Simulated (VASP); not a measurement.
# HfSiO4 (Cmcm) in VASP: further runs, part 3 of 3

VASP 6.6.1. The steps go on from the part before.

**4. Relaxation of cell and atoms, PBE**

This run uses another cell than the first one, of 10.17 Å³/atom, 0.906 times its volume.

The input, INCAR:

```
PREC     = Normal         # precision mode
ENCUT    = 520            # plane-wave cutoff, eV
EDIFF    = 1E-4           # SCF threshold, eV
ISMEAR   = 0              # smearing method
SIGMA    = 0.15           # smearing width, eV
LREAL    = Auto         
LASPH    = True           # aspherical terms in the spheres
NELM     = 60             # most SCF steps
ALGO     = Fast           # electronic algorithm
ISIF     = 3              # what is computed and relaxed
LWAVE    = False          # write WAVECAR
LCHARG   = False          # write CHGCAR
GGA      = PE             # functional
IBRION   = 2              # ionic algorithm
NSW      = 24             # ionic steps
EDIFFG   = -0.08          # ionic threshold
KPAR     = 2
```

The input, KPOINTS:

```
Automatic mesh
0
Gamma
  3 3 3
```

The input, POSCAR:

```
HfSiO4
1.0
    4.5373384900      0.0000000000      0.0000000000
    0.0000000000      5.4448061800      0.0000000000
   -0.0862263600      0.0000000000      4.9399049800
Hf Si O
2 2 8
Direct
    0.5000000000      0.3300000000      0.7500000000
    0.5000000000      0.6700000000      0.2500000000
    0.0000000000      0.1800000000      0.2500000000
    0.0000000000      0.8200000000      0.7500000000
    0.7400000000      0.3800000000      0.1100000000
    0.2600000000      0.3800000000      0.3900000000
    0.7800000000      0.1100000000      0.5600000000
    0.2200000000      0.1100000000      0.9400000000
    0.2600000000      0.6200000000      0.8900000000
    0.7400000000      0.6200000000      0.6100000000
    0.2200000000      0.8900000000      0.4400000000
    0.7800000000      0.8900000000      0.0600000000
```

Potentials or basis: VASP PAW PBE potentials, release 64 (Hf_pv, Si, O).

Command:

```bash
cat potpaw_PBE.64/Hf_pv/POTCAR potpaw_PBE.64/Si/POTCAR potpaw_PBE.64/O/POTCAR > POTCAR
mpirun -np 2 vasp_std > vasp.out
```

OUTCAR:

```text
PREC = Normal
   ENCUT = 520
   EDIFF = 1E-4
   ISMEAR = 0
   LREAL = Auto
   LASPH = True
   NELM = 60
   ISIF = 3
   GGA = PE
   IBRION = 2
   NSW = 24
   EDIFFG = -0.08

 ion  position               nearest neighbor table
   1  0.500  0.330  0.750-   7 1.99   8 1.99   9 2.05  10 2.05   5 2.09   6 2.09   2 3.09   2 3.09
                             3 3.42   3 3.42   3 3.48   3 3.48   4 3.50   4 3.50
   2  0.500  0.670  0.250-  11 1.99  12 1.99   5 2.05   6 2.05   9 2.09  10 2.09   1 3.09   1 3.09
                             4 3.42   4 3.42   4 3.48   4 3.48   3 3.50   3 3.50
   3  0.000  0.180  0.250-   5 1.74   6 1.74   7 1.88   8 1.88  11 2.08  12 2.08   1 3.42   1 3.42
                             1 3.48   1 3.48   2 3.50   2 3.50
   4  0.000  0.820  0.750-   9 1.74  10 1.74  11 1.88  12 1.88   7 2.08   8 2.08   2 3.42   2 3.42
                             2 3.48   2 3.48   1 3.50   1 3.50
   5  0.740  0.380  0.110-   3 1.74   2 2.05   1 2.09
   6  0.260  0.380  0.390-   3 1.74   2 2.05   1 2.09
   7  0.780  0.110  0.560-   3 1.88   1 1.99   4 2.08
   8  0.220  0.110  0.940-   3 1.88   1 1.99   4 2.08
   9  0.260  0.620  0.890-   4 1.74   1 2.05   2 2.09
  10  0.740  0.620  0.610-   4 1.74   1 2.05   2 2.09
  11  0.220  0.890  0.440-   4 1.88   2 1.99   3 2.08
  12  0.780  0.890  0.060-   4 1.88   2 1.99   3 2.08

  LATTYP: Found a simple monoclinic cell.
 ALAT       =     4.5373384900
 B/A-ratio  =     1.1999999982
 C/A-ratio  =     1.0888888887
 COS(beta)  =    -0.0174524060

  Lattice vectors:

 A1 = (   4.5373384900,   0.0000000000,   0.0000000000)
 A2 = (   0.0000000000,   5.4448061800,   0.0000000000)
 A3 = (  -0.0862263600,   0.0000000000,   4.9399049800)

Analysis of symmetry for initial positions (statically):
=====================================================================
 Subroutine PRICEL returns:
 Original cell was already a primitive cell.

 Routine SETGRP: Setting up the symmetry group for a
 simple monoclinic supercell.

 Subroutine GETGRP returns: Found  4 space group operations
 (whereof  2 operations were pure point group operations)
 out of a pool of  4 trial point group operations.

The static configuration has the point symmetry S_2 .
 The point group associated with its full space group is C_2h.

Analysis of symmetry for dynamics (positions and initial velocities):
=====================================================================
 Subroutine PRICEL returns:
 Original cell was already a primitive cell.
[... 147 lines left out ...]
 RMM-DIIS sequential band-by-band and
 Gauss-broadening in eV      SIGMA  =   0.15
  energy-cutoff  :      520.00
  volume of cell :      122.04
 maximum number of plane-waves:      3296
   NGX = 17   NGY = 21   NGZ = 19

--------------------------------------- Ionic step        1  -------------------------------------------

 number of electron      76.0000064 magnetization

 Free energy of the ion-electron system (eV)
  ---------------------------------------------------
  ext. energy  EPLUGINS =         0.00000000
  ---------------------------------------------------
  free energy    TOTEN  =      -105.05537257 eV

  energy without entropy =     -105.05537257  energy(sigma->0) =     -105.05537257

------------------------ aborting loop because EDIFF is reached ----------------------------------------

  FORCE on cell =-STRESS in cart. coord.  units (eV):
  Direction    XX          YY          ZZ          XY          YZ          ZX
  --------------------------------------------------------------------------------------
  -------------------------------------------------------------------------------------
  Total        2.3239143      4.7805781     -1.6697921      0.0000000      0.0000000     -3.1479989
  in kB       30.5090366     62.7608480    -21.9215263      0.0000000      0.0000000    -41.3278641
  external PRESSURE =      23.7827861 kB  Pullay stress =       0.0000000 kB
[... 119 lines left out ...]
  FREE ENERGIE OF THE ION-ELECTRON SYSTEM (eV)
  ---------------------------------------------------
  free  energy   TOTEN  =      -106.1388007673 eV

  energy  without entropy=     -106.1388007672  energy(sigma->0) =     -106.13880077

[... ionic steps 4 to 19 ...]

--------------------------------------- Ionic step       20  -------------------------------------------

 number of electron      75.9999912 magnetization

------------------------ aborting loop because EDIFF is reached ----------------------------------------
[... 87 lines left out ...]
--------------------------------------- Ionic step       22  -------------------------------------------

 number of electron      75.9999949 magnetization

 Free energy of the ion-electron system (eV)
  ---------------------------------------------------
  ext. energy  EPLUGINS =         0.00000000
  ---------------------------------------------------
  free energy    TOTEN  =      -106.57885673 eV

  energy without entropy =     -106.57885673  energy(sigma->0) =     -106.57885673

 E-fermi :   5.5878     XC(G=0): -11.7690

 val. band max:        4.8323325394   @ k =   0.0000   0.0000   0.0000
 cond. band min:       9.2993516457   @ k =   0.0000   0.0000   0.3333
 fundamental gap:      4.4670191063
 Fermi energy:         5.5877770404

 k-point     1 :       0.0000    0.0000    0.0000
  band No.  band energies     occupation
      1     -24.8282      2.00000
      2     -24.7994      2.00000
      3     -24.7299      2.00000
      4     -24.6024      2.00000
      5     -24.5914      2.00000
      6     -24.5103      2.00000
[... 508 lines left out ...]
  FREE ENERGIE OF THE ION-ELECTRON SYSTEM (eV)
  ---------------------------------------------------
  free  energy   TOTEN  =      -106.5788567265 eV

  energy  without entropy=     -106.5788567265  energy(sigma->0) =     -106.57885673

 reached required accuracy - stopping structural energy minimisation
```

CONTCAR:

```text
HfSiO4
   1.00000000000000
     4.6519356623965766    0.0000000000000000   -0.2640855734880659
     0.0000000000000000    5.1731683217973687    0.0000000000000000
    -0.3722117467336060    0.0000000000000000    4.8819043289811122
  Hf              Si              O
     2     2     8
Direct
     0.5000000000000000    0.2864451801927619    0.7500000000000000
     0.5000000000000000    0.7135548198072380    0.2500000000000000
     0.0000000000000000    0.1636832809510542    0.2500000000000000
     0.0000000000000000    0.8363167190489458    0.7500000000000000
     0.7480508110759129    0.3894905147094610    0.1101926898989894
     0.2519491889240869    0.3894905147094610    0.3898073101010105
     0.7837784312448952    0.0847740670582033    0.5290596634551521
     0.2162215687551048    0.0847740670582033    0.9709403365448479
     0.2519491889240869    0.6105094852905391    0.8898073101010104
     0.7480508110759129    0.6105094852905391    0.6101926898989896
     0.2162215687551048    0.9152259329417965    0.4709403365448475
     0.7837784312448952    0.9152259329417965    0.0290596634551524

  0.00000000E+00  0.00000000E+00  0.00000000E+00
  0.00000000E+00  0.00000000E+00  0.00000000E+00
  0.00000000E+00  0.00000000E+00  0.00000000E+00
  0.00000000E+00  0.00000000E+00  0.00000000E+00
  0.00000000E+00  0.00000000E+00  0.00000000E+00
  0.00000000E+00  0.00000000E+00  0.00000000E+00
  0.00000000E+00  0.00000000E+00  0.00000000E+00
  0.00000000E+00  0.00000000E+00  0.00000000E+00
  0.00000000E+00  0.00000000E+00  0.00000000E+00
  0.00000000E+00  0.00000000E+00  0.00000000E+00
  0.00000000E+00  0.00000000E+00  0.00000000E+00
  0.00000000E+00  0.00000000E+00  0.00000000E+00
```

Wall time 3.1 min (2 MPI ranks of Intel Xeon Platinum 8488C (Sapphire Rapids), shared host); peak memory 0.17 GiB.

What came out:

```yaml
Free_energy: -106.5789 eV
Relaxed_volume: 9.75 Å³/atom
Relaxed_cell: a = 4.659 Å, b = 5.173 Å, c = 4.896 Å, α = 90.00°, β = 97.61°, γ = 90.00°
Space_group_after_relaxing_to_0.05_Å: P2/c (No. 13)
Energy_gained_by_relaxing: 127.0 meV/atom
Ionic_steps: 22
Pressure_after_relaxing: 0.1 GPa
Largest_force_after_relaxing: 0.060 eV/Å
Band_gap_on_the_k_mesh: 4.47 eV, indirect (least direct gap 4.83 eV)
```

Forces in eV/Å, atoms in the order of the input:
```
Hf   0.000  0.032  0.000
Hf   0.000 -0.032  0.000
Si   0.000 -0.060  0.000
Si   0.000  0.060  0.000
O    0.039  0.028 -0.007
O   -0.039  0.028  0.007
O    0.015 -0.014 -0.043
O   -0.015 -0.014  0.043
O   -0.039 -0.028  0.007
O    0.039 -0.028 -0.007
O   -0.015  0.014  0.043
O    0.015  0.014 -0.043
```

Step by step:
```
step  energy change (eV)  largest force (eV/Å)  pressure (GPa)  volume (Å³)
   1              0.0000                2.5624            2.38       122.04
   2             -0.9657                1.1364           -7.60       124.68
   3             -1.0834                0.8170           -6.32       123.99
   4             -1.2376                0.5158            6.61       117.59
   5             -1.2708                0.4487            2.33       119.39
   6             -1.3740                0.3241            0.42       119.82
   7             -1.3807                0.4202           -0.03       119.96
   8             -1.4188                0.3002           -1.45       120.10
   9             -1.4188                0.2920           -1.39       120.10
  10             -1.4447                0.1773            1.02       118.75
  11             -1.4459                0.1655            1.15       118.50
  12             -1.4620                0.1989           -0.64       119.04
  13             -1.4625                0.2179           -0.81       119.13
  14             -1.4767                0.2293           -0.62       118.80
  15             -1.4861                0.4592           -0.16       118.21
  16             -1.4928                0.3954           -0.16       118.05
  17             -1.5075                0.1976           -0.09       117.56
  18             -1.5049                0.3199            0.20       116.58
  19             -1.5123                0.1907            0.11       117.10
  20             -1.5163                0.1293           -0.01       117.10
  21             -1.5216                0.1373           -0.24       117.09
  22             -1.5235                0.0602            0.13       116.98
```

Final structure:
```yaml
crystal:
  lattice:
    - [4.65194, 0.00000, -0.26409]
    - [0.00000, 5.17317, 0.00000]
    - [-0.37221, 0.00000, 4.88190]
  atoms:
    - { symbol: Hf, position: [0.50000, 0.28645, 0.75000] }
    - { symbol: Hf, position: [0.50000, 0.71355, 0.25000] }
    - { symbol: Si, position: [0.00000, 0.16368, 0.25000] }
    - { symbol: Si, position: [0.00000, 0.83632, 0.75000] }
    - { symbol: O, position: [0.74805, 0.38949, 0.11019] }
    - { symbol: O, position: [0.25195, 0.38949, 0.38981] }
    - { symbol: O, position: [0.78378, 0.08477, 0.52906] }
    - { symbol: O, position: [0.21622, 0.08477, 0.97094] }
    - { symbol: O, position: [0.25195, 0.61051, 0.88981] }
    - { symbol: O, position: [0.74805, 0.61051, 0.61019] }
    - { symbol: O, position: [0.21622, 0.91523, 0.47094] }
    - { symbol: O, position: [0.78378, 0.91523, 0.02906] }
```

Caveat: the k mesh is coarse (spacing up to 0.46 Å⁻¹), so the values aren't converged; spin-orbit coupling is left out, which moves the levels of the heavy elements; an odd mesh through Γ misses points on the zone boundary, where band edges often lie; the relaxation stopped at a loose force limit of 0.08 eV/Å, so its end isn't a converged minimum. As with any semilocal functional, this PBE gap is likely too small.
